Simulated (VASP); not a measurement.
Set up this calculation in VASP 6.6.1, as the native input.

- Task: single point
- Functional: PBE
- Potentials or basis: VASP PAW PBE potentials, release 64 (Si, S)
- Cutoff: 520 eV
- k mesh: 12 × 12 × 1
- Occupations: gaussian, width 0.01 eV
- Spin: no spin polarisation
- Dipole correction: yes
- Further INCAR settings: ALGO = Normal; EDIFF = 1e-07; NBANDS = 15

The structure of SiS2 lies in POSCAR:

```
SiS2
1.0
    3.5278753525      0.0000000029      0.0000000000
   -1.7639376788      3.0552296752      0.0000000000
    0.0000000000      0.0000000000     29.8661015200
Si S
1 2
Direct
    0.0000000000      0.0000000000      0.2868457355
    0.0000000000      0.0000000000      0.3513791704
    0.6666666667      0.3333333333      0.2472510214
```

The cell was built by a generator and needn't be a form met in nature.

The cell isn't the ideal one: species swapped into a sheet of the AlSe2 type.

The input as run:

INCAR

```
SYSTEM = SiS2
PREC = Accurate
ENCUT = 520
EDIFF = 1E-7
ISMEAR = 0
SIGMA = 0.01
LREAL = .FALSE.
LASPH = .TRUE.
NELM = 100
ALGO = Normal
ISIF = 2
LWAVE = .FALSE.
LCHARG = .FALSE.
LDIPOL = .TRUE.
IDIPOL = 3
DIPOL = 0.5 0.5 0.295
GGA = PE
NBANDS = 15
```

KPOINTS

```
regular mesh
0
G
  12 12 1
  0 0 0
```

Potentials or basis: VASP PAW PBE potentials, release 64 (Si, S).

Launch:

```sh
$ cat potpaw_PBE.64/Si/POTCAR potpaw_PBE.64/S/POTCAR > POTCAR
$ mpirun -np 1 vasp_std > vasp.out
```

Results of the run:

```json
{
 "Largest force": "0.060 eV/Å",
 "Band gap on the k mesh": "0.09 eV, direct"
}
```

Wall time 81 s on 1 thread of Intel(R) Xeon(R) 6975P-C (Granite Rapids), on a shared host, peak memory 0.45 GiB.
